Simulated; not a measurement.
## Lu3HgH4: a first pass over candidate cells

Theory: DFT PBE, scalar-relativistic, plane waves, PAW. Each cell gets a short relaxation within its symmetry: 420 eV, a coarse mesh through Γ, smearing of 0.2 eV, at most 16 steps to 0.08 eV/Å and 0.8 GPa. No spin polarisation. Energies are free energies per atom, good to about 0.1 eV/atom between metallic cells, end volumes are rough, and groups of ends are read at 0.1 Å.

The candidates are structure types from databases with the species swapped and random cells on Wyckoff sites, with guessed sizes.

```tsv
#	made from	sites	V start (Å³/atom)
1	random sites (P4mm)	Lu 2c, 1b; Hg 1a; H 4f	16.2
2	random sites (P-4m2)	Lu 1b, 2g; Hg 1d; H 4j	17.5
3	random sites (P4/mmm)	Lu 2e, 1b; Hg 1c; H 1d, 2g, 1a	19.4
4	Ga4BiAs3 cell (P-43m)	Lu 3c; Hg 1a; H 4e	19.1
5	random sites (P4/mmm)	Lu 2g, 1d; Hg 1c; H 4k	16.9
6	random sites (P4mm)	Lu 1b, 2c; Hg 1b; H 2c, 2c	18.5
7	random sites (P4/mmm)	Lu 2f, 1b; Hg 1a; H 4k	16.0
8	random sites (Pm-3m)	Lu 3c; Hg 1a; H 3d, 1b	17.4
9	random sites (Im-3m)	Lu 6b; Hg 2a; H 8c	18.6
10	random sites (Cmmm)	Lu 4l, 2b; Hg 2d; H 8m	17.7
11	random sites (P4mm)	Lu 2c, 1a; Hg 1b; H 4e	18.0
12	CsZn4P3 cell (P4/mmm)	Lu 2h, 1a; Hg 1b; H 4i	16.1
13	random sites (R32)	Lu 9d; Hg 3b; H 6c, 6c	19.0
14	random sites (R3m)	Lu 9b; Hg 3a; H 9b, 3a	19.1
15	Na3SbSe4 cell (I-43m)	Lu 6b; Hg 2a; H 8c	16.5
16	InGa3N4 cell (P3m1)	Lu 1c, 1c, 1a; Hg 1a; H 1c, 1c, 1a, 1a	13.5
17	SnTe4Pb3 cell (P4/mmm)	Lu 2h, 1b; Hg 1a; H 2g, 1c, 1d	17.0
18	random sites (Pm-3m)	Lu 3d; Hg 1a; H 1b, 3c	15.4
19	NbCu3S4 cell (P-43m)	Lu 3d; Hg 1a; H 4e	18.0
20	Na3BiO4 cell (Cmmm)	Lu 4e, 2c; Hg 2d; H 4g, 4j	13.5
21	random sites (P6/mmm)	Lu 3g; Hg 1b; H 2c, 2e	17.8
22	random sites (F-43m)	Lu 4c, 4d, 4a; Hg 4b; H 16e	18.3
23	random sites (P-4m2)	Lu 2g, 1d; Hg 1c; H 2f, 1a, 1b	18.5
24	Fe4Te3S cell (P4mm)	Lu 1b, 1a, 1a; Hg 1b; H 2c, 2c	16.2
25	random sites (P6/mmm)	Lu 2c, 1b; Hg 1a; H 4h	17.1
26	random sites (P6/mmm)	Lu 2d, 1b; Hg 1a; H 4h	16.2
```

Question: Rank the ends, and say which starts fall together.

Answer: The lowest end has space group P4/mmm (No. 123) and 13.9 Å³/atom; only candidate 12 reaches it. The lowest start before relaxing, candidate 12, is that one.

```tsv
#	E start (eV/atom)	E end (eV/atom)	end group	V end (Å³/atom)	finished	same end as
12	0.08	0.00	P4/mmm	13.9	yes	-
14	1.16	0.22	R3m	15.7	yes	-
4	0.51	0.26	P-43m	15.4	yes	-
10	0.96	0.29	P4/mmm	14.5	yes	-
20	0.58	0.30	Cmmm	13.8	yes	-
24	0.55	0.30	P4mm	15.4	yes	-
16	0.52	0.31	P3m1	14.9	yes	-
5	0.65	0.44	P4/mmm	17.8	yes	-
17	0.61	0.45	P4/mmm	13.7	yes	-
13	1.17	0.46	R32	16.7	stopped early	-
1	1.29	0.47	P4mm	15.2	yes	-
8	0.67	0.49	Pm-3m	13.3	yes	-
11	0.64	0.52	P4mm	17.0	yes	-
2	1.41	0.65	P4/mmm	16.5	yes	-
23	0.94	0.65	P-4m2	16.1	stopped early	-
22	0.81	0.70	F-43m	19.3	yes	-
9	0.93	0.80	Im-3m	14.7	yes	-
15	0.93	0.80	I-43m	14.5	yes	9
25	1.18	0.93	P6/mmm	17.2	yes	-
19	1.14	0.94	P-43m	21.0	yes	-
6	2.26	0.96	P4mm	25.6	yes	-
18	1.28	1.00	Pm-3m	19.8	yes	-
21	2.96	1.02	P6/mmm	19.6	stopped early	-
26	1.82	1.05	P6/mmm	22.0	yes	-
7	1.59	1.24	P4/mmm	20.7	yes	-
3	1.55	1.37	P4/mmm	25.2	yes	-
```

Energies count from the lowest end; groups are read at 0.1 Å. Cells stopped early, at the step cap or the time limit, are upper bounds. Ends are matched loosely, so a merged end can be a slightly distorted copy, and ends listed apart can be strained forms of one structure.

Spin–orbit coupling, which can matter for Hg, is left out. With hydrogen, zero-point motion can shift such differences by 10 meV/atom or more. The runs shown took about 17 CPU minutes on Intel(R) Xeon(R) 6975P-C (Granite Rapids), a shared host. Some candidate types were left out of the draw beforehand, so a known form may be missing.
